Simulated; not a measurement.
A 15-atom cell of La2Sc4O9 built on the B-type structure (relaxed group C2/m), relaxed with r2SCAN. Space group C2/m (No. 12), monoclinic; a = 14.509 Å, b = 3.311 Å, c = 8.521 Å, β = 104.4° in the conventional setting, 13.22 Å³ an atom. Sc has 6 O at 2.03–2.40 Å; Sc has 6 O at 2.03–2.36 Å; La has 7 O at 2.35–2.80 Å; O has 3 Sc at 2.08–2.40 Å and 2 La at 2.46 Å; O has 1 Sc at 2.03 Å and 3 La at 2.35–2.44 Å; O has 2 Sc at 2.03 Å and 1 La at 2.36 Å; O has 4 Sc at 2.12–2.15 Å; O has 4 Sc at 2.36 Å and 2 La at 2.80 Å.

```
CELL_PARAMETERS angstrom
7.25123 -1.65537 -0.22544
7.25123 1.65537 -0.22544
-1.85538 0.00000 8.31637
ATOMIC_POSITIONS crystal
Sc 0.61400 0.61400 0.49634
Sc 0.38600 0.38600 0.50366
Sc 0.02705 0.02705 0.81832
La 0.69443 0.69443 0.15429
La 0.30557 0.30557 0.84571
Sc 0.97295 0.97295 0.18168
O 0.11788 0.11788 0.29380
O 0.83609 0.83609 0.04843
O 0.82027 0.82027 0.39044
O 0.47314 0.47314 0.33719
O 0.52686 0.52686 0.66281
O 0.50000 0.50000 0.00000
O 0.16391 0.16391 0.95157
O 0.17973 0.17973 0.60956
O 0.88212 0.88212 0.70620
```

3 runs of the program on this cell differ in the functional (and in the settings that go with it). Levels are in eV from each run's valence top; v1 is the last filled band, c1 the first empty one.

Run A, mean stress 0.0 GPa (compression positive):
```tsv
point	v2	v1	c1	c2
Γ	-0.22	-0.01	3.95	4.09
C	-0.22	-0.15	4.88	4.90
Y₂	-0.39	-0.16	3.74	4.27
M₂	-0.36	-0.33	4.08	4.18
D	-0.30	-0.27	4.83	4.87
A	-0.37	-0.07	4.16	4.28
```

Run B, mean stress +2.4 GPa (compression positive):
```tsv
point	v2	v1	c1	c2
Γ	-0.20	-0.01	3.48	3.64
C	-0.21	-0.14	4.38	4.41
Y₂	-0.38	-0.15	3.28	3.81
M₂	-0.35	-0.32	3.64	3.70
D	-0.30	-0.26	4.32	4.38
A	-0.37	-0.05	3.68	3.84
```

Run C, mean stress -0.9 GPa (compression positive):
```tsv
point	v2	v1	c1	c2
Γ	-0.25	-0.01	5.87	5.88
C	-0.26	-0.19	6.87	6.92
Y₂	-0.42	-0.20	5.56	6.24
M₂	-0.41	-0.34	5.88	6.07
D	-0.35	-0.31	6.85	6.89
A	-0.41	-0.10	6.07	6.12
```

Q: Match the runs to PBE, r2SCAN, PBE0.

A: A is r2SCAN, B is PBE, C is PBE0. In order of the gap: PBE 3.28, r2SCAN 3.74, PBE0 5.56 eV. The stress vanishes for r2SCAN, which relaxed the cell.

Values at 0 K without nuclear motion; spin polarisation is off, and the phase may be a hypothetical one.

The runs are scalar-relativistic, without spin-orbit coupling.

The stress of a hybrid is loosely converged in these runs.

The meshes of the hybrids are coarse, so their gaps aren't converged to the digits shown.

Wall-clock times with 15 atoms in the input: r2SCAN single point, 24 s; PBE band structure, 46 s; PBE relaxation, 99 s; PBE0 single point, 1.7 min; r2SCAN relaxation, 1.9 min. They ran on one NVIDIA H100 GPU, with 2 threads of AMD EPYC 7R13 (Zen 3). Each time covers all that its run computed. The hosts were shared with other jobs. The program was a development build.
